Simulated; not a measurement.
# Notes on a calculation: CsCl-type TlI

**The experiment.** The Crystallography Open Database holds a cell as deposited of cubic TlI (space group Pm-3m), temperature not stated (1963): a = 4.198 Å, 36.99 Å³/atom.

Method: r²SCAN, scalar-relativistic; no spin polarisation; PAW, 500 eV, Γ-centred 6×6×6 mesh, 0.05 eV Gaussian smearing. The datasets are the program's generated set soft_2.

The start was a prototype's sites filled with these elements; the Crystallography Open Database holds the compound in this structure.

The first cell, 1 % over the database's volume:

```yaml
crystal:
  lattice:
    - [4.21195, 0.00000, 0.00000]
    - [0.00000, 4.21195, 0.00000]
    - [0.00000, 0.00000, 4.21195]
  atoms:
    - { symbol: Tl, position: [0.00000, 0.00000, 0.00000] }
    - { symbol: I, position: [0.50000, 0.50000, 0.50000] }
```

The first steps of the search for zero pressure:

```tsv
run	level	k-mesh	kind	V (Å³/atom)	P (GPa)	gap on the mesh (eV)
1	PBE, 420 eV	6×6×6	fixed cell	37.36	1.0	1.65
```

Q: At which volume does r²SCAN reach zero pressure?

A: 38.25 Å³/atom, about 2.4 % over the start.

The steps that followed:

```tsv
run	level	k-mesh	kind	V (Å³/atom)	P (GPa)	E − E(final) (meV/atom)	gap on the mesh (eV)
2	PBE, 420 eV	6×6×6	fixed cell	37.61	0.9	–	1.67
3	PBE, 420 eV	6×6×6	fixed cell	39.34	0.0	–	1.82
4	r²SCAN	6×6×6	fixed cell	39.34	-0.5	1.8	2.16
5	r²SCAN	6×6×6	fixed cell	39.19	-0.5	1.3	2.15
6	r²SCAN	6×6×6	fixed cell	38.25	0.0	0.0	2.07
```

Cell and atoms are those of this level's equilibrium.

The final structure (symmetry read at 0.01 Å). Symmetry: Pm-3m, No. 221, cubic system. Conventional cell: a = 4.245 Å, b = 4.245 Å, c = 4.245 Å, α = 90.00°, β = 90.00°, γ = 90.00°. Around Tl (site symmetry m-3m) lie 8 I at 3.68 Å. Around I (site symmetry m-3m) lie 8 Tl at 3.68 Å. (Shells end 15 % past the nearest neighbour.)

```
atom  site  symmetry       x       y       z
  Tl    1a      m-3m  0.0000  0.0000  0.0000
   I    1b      m-3m  0.5000  0.5000  0.5000
```

- At the final geometry the gap, band path included, is 2.07 eV.
- The equation of state gives B0 = 20 GPa and B0′ = 5.1.
- The elastic tensor is positive definite (smallest eigenvalue 6.5 GPa).
- Against the elements' standard states, run alike and uncorrected, the formation energy is -0.74 eV/atom.

**Reading the result.**

Within 0.6 eV of the edges the projected states are 88 % I 5p at the top of the valence band and 95 % Tl 6p at the bottom of the conduction band. Crossing the gap moves an electron from the anion's filled p shell to the metal's empty orbitals, as in polar semiconductors.

Shannon's ionic radii give a check on the bond lengths: Tl⁺ with 8 neighbours 1.59 Å + I⁻ 2.20 Å (six-fold value) = 3.79 Å against a computed mean of 3.68 Å. The largest miss is -3 %; bonds shorter than the sum are usual where the bond is partly covalent, as with large, soft anions.

**Against experiment.** r²SCAN gives 4.245 Å and 38.25 Å³/atom, +3.4 % in volume (+1.1 % in length) from the database's cell. The static lattice lacks zero-point motion and thermal expansion, roughly 1.6 to 4.1 % in volume at 300 K (room temperature assumed) by Grüneisen's rule, γ·3k_BT/(B0·V0) with γ of 1 to 2.5, so this level's own overestimate is larger than the figure, nearer 5 to 7 %. Spin–orbit coupling, left out, also moves the volume of such heavy elements' compounds.

Semilocal functionals underestimate band gaps, commonly by a third or more. These numbers lack spin–orbit coupling.

Wall times with 2 atoms in the input, where recorded: PBE single point (3 runs), 1.1 s each; r2SCAN single point (9 runs), 2.7 to 14 s each; r2SCAN elastic-constant run, 26 s. They ran on 2 threads of Arm Neoverse V1. Launch command: `dft run input.yaml --threads 2 --pin off --max-ram 2662MiB --backend cpu --events-out ev --progress --plain --runs-dir out`. Each time covers all that its run computed. The hosts were shared, and the program was a development build.
